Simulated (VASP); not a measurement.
A run of VASP 6.6.1 is set up as follows.

INCAR

```
SYSTEM = Ga2AsP
ALGO = Normal
EDIFF = 1E-7
EDIFFG = -0.02
ENCUT = 600
GGA = PS
IBRION = 2
ISIF = 3
ISMEAR = 0
LASPH = .True.
LCHARG = .False.
LREAL = .False.
LWAVE = .False.
NELM = 100
NSW = 60
PREC = Accurate
SIGMA = 0.02
```

The input KPOINTS:

```
k-points
0
Gamma
  3 3 3
  0 0 0
```

The input POSCAR:

```
Ga2AsP
1.0
    0.0000000000     -2.8004517700     -2.8004517700
   -2.8004517700      0.0000000000     -2.8004517700
    2.8004517700      2.8004517700     -5.6009035400
Ga P As
2 1 1
Direct
    0.5000000000      0.5000000000      0.5000000000
    0.0000000000      0.0000000000      0.0000000000
    0.8750000000      0.8750000000      0.3750000000
    0.3750000000      0.3750000000      0.8750000000
```

Potentials or basis: VASP PAW PBE potentials, release 64 (Ga_d, P, As).

Launch:

```console
$ cat potpaw_PBE.64/Ga_d/POTCAR potpaw_PBE.64/P/POTCAR potpaw_PBE.64/As/POTCAR > POTCAR
$ mpirun -np 1 vasp_std > vasp.out
```

Task: What does it give for the space group after relaxing (to 0.05 Å)?

Result: R3m (No. 160).

Task: Predict the band gap on the k mesh.

Result: 0.78 eV, direct.

Task: What does it give for the relaxed volume?

Result: 21.56 Å³/atom.

Step by step:
| step | energy change (eV) | largest force (eV/Å) | pressure (GPa) | volume (Å³) |
| --- | --- | --- | --- | --- |
| 1 | 0.0000 | 0.6455 | -1.26 | 87.85 |
| 2 | -0.0410 | 0.4252 | 0.57 | 85.66 |
| 3 | -0.0411 | 0.4223 | 0.63 | 85.61 |
| 4 | -0.0496 | 0.0711 | 0.02 | 86.19 |
| 5 | -0.0496 | 0.0667 | 0.00 | 86.21 |
| 6 | -0.0498 | 0.0218 | -0.02 | 86.22 |
| 7 | -0.0499 | 0.0057 | -0.02 | 86.22 |

Caveat: the k mesh is coarse (spacing up to 0.62 Å⁻¹), so the values aren't converged; the PAW data sets were made with another functional, which shifts forces and pressure a little; an odd mesh through Γ misses points on the zone boundary, where band edges often lie.

The PBEsol cell relaxation behind this (4 atoms in its input) took 92 s of wall time on one MPI rank of AMD EPYC 7R13 (Zen 3). The host was shared with other jobs.
